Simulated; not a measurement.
## V, simple cubic: geometry optimisation

Computed with an electronic-structure code, DFT, r2SCAN, plane waves (500 eV) with PAW, scalar-relativistic. The PAW files were generated under PBE, with cores re-solved for the functional.

k-point mesh 13×13×13, Fermi-Dirac smearing 0.05 eV, starting moments 1.00 μB. Cell and atoms relax.

Starting structure:

```yaml
crystal:
  lattice:
    - [2.46252, 0.00000, 0.00000]
    - [0.00000, 2.46252, 0.00000]
    - [0.00000, 0.00000, 2.46252]
  atoms:
    - { symbol: V, position: [0.00000, 0.00000, 0.00000] }
```

Question: What cell does the relaxation end in?

Answer: Pm-3m with a = 2.425 Å; 14.26 Å³ per atom against 14.93 at the start (-4.5 %).

Question: How much energy does the relaxation gain?

Answer: 13.3 meV per atom.

Path of the relaxation (the plane waves are chosen anew near the end, which can shift the energy a little):

| step | E − E(final) (meV/atom) | V (Å³/atom) | P (GPa) | max force (eV/Å) |
| --- | --- | --- | --- | --- |
| 0 | 13.33 | 14.933 | -6.06 | 0.000 |
| 1 | 0.55 | 14.416 | -1.55 | 0.000 |
| 2 | -0.30 | 14.246 | 0.12 | 0.000 |
| 3 | -0.29 | 14.258 | 0.00 | 0.000 |
| 4 | 0.00 | 14.258 | -0.02 | 0.000 |

Question: Which magnetic state does it end in?

Answer: non-magnetic.

A run of the r2SCAN relaxation behind this took 13 s (wall time) on 2 threads of Arm Neoverse V2, with a peak memory of 0.32 GiB. Command: `dft run input.yaml --threads 2 --pin off --max-ram 6144MiB --backend cpu --events-out ev --progress --plain --runs-dir out`. The host was shared, so the time is rough. The program was a development build.
